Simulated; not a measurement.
The guess for SnGe₂ was proposed by analogy with related compounds (P-3m1, No. 164). Its size is a guess.

```cif
data_structure
_symmetry_space_group_name_H-M 'P-3m1'
_symmetry_Int_Tables_number 164
_cell_length_a 4.1300
_cell_length_b 4.1300
_cell_length_c 10.1300
_cell_angle_alpha 90.000
_cell_angle_beta 90.000
_cell_angle_gamma 120.000
_cell_volume 149.64
loop_
_atom_site_label
_atom_site_type_symbol
_atom_site_symmetry_multiplicity
_atom_site_Wyckoff_symbol
_atom_site_fract_x
_atom_site_fract_y
_atom_site_fract_z
_atom_site_occupancy
Sn1 Sn 2 d 0.33333 0.66667 0.54170 1
Ge1 Ge 2 c 0.00000 0.00000 0.87500 1
Ge2 Ge 2 d 0.33333 0.66667 0.79170 1
```

All numbers below come from DFT PBE, scalar-relativistic, plane waves, PAW. Cutoff 420 eV, Gaussian smearing, Γ-centred meshes. Cell and atoms relax first on a coarse mesh, the cell is then made exact in the group found at 0.06 to 0.08 Å, and last on a converged mesh; the steps can't lower the symmetry of their start. No spin polarisation.

A guess keeps its type if space group and coordination stay and the shape of the cell changes little (axis ratios within about 15 %, angles within 6°); the volume may change.

**Question.** Does this structure survive the relaxation?

**Answer.** It keeps its type. The symmetry stays P-3m1 (No. 164). The volume per atom grows by 12.9 %, from 24.9 to 28.1 Å³. The shortest distance goes from 2.53 Å (Ge–Ge and Sn–Sn) to 2.51 Å (Ge–Ge). The ratio c/a of the conventional cell changes by a factor of 1.02. Counting neighbours within 15 % of an atom's shortest distance, the start has Ge 4, Sn 4 and the end Ge 4, Sn 4.

The last run used a 12×12×4 mesh (in the run's order of axes) for its 6-atom cell and Gaussian smearing of 0.10 eV. Symmetry constrained the relaxation, so the result can be a saddle point. Another cell of the same search, in P-3m1, lies 51 meV/atom lower, so this cell isn't the stable form at this level.

Timing: 3 of the runs behind this (PBE cell relaxation; inputs of 6 atoms) needed 62 s to 7.5 min of wall time each, on one thread of Intel Xeon at 2.5 GHz (Skylake/Cascade Lake). Launch command: `dft run input.yaml --threads 1 --pin off --max-ram 2560MiB --backend cpu --events-out ev --progress --plain --runs-dir out`. The hosts were shared, so the times are rough. The program was a development build.
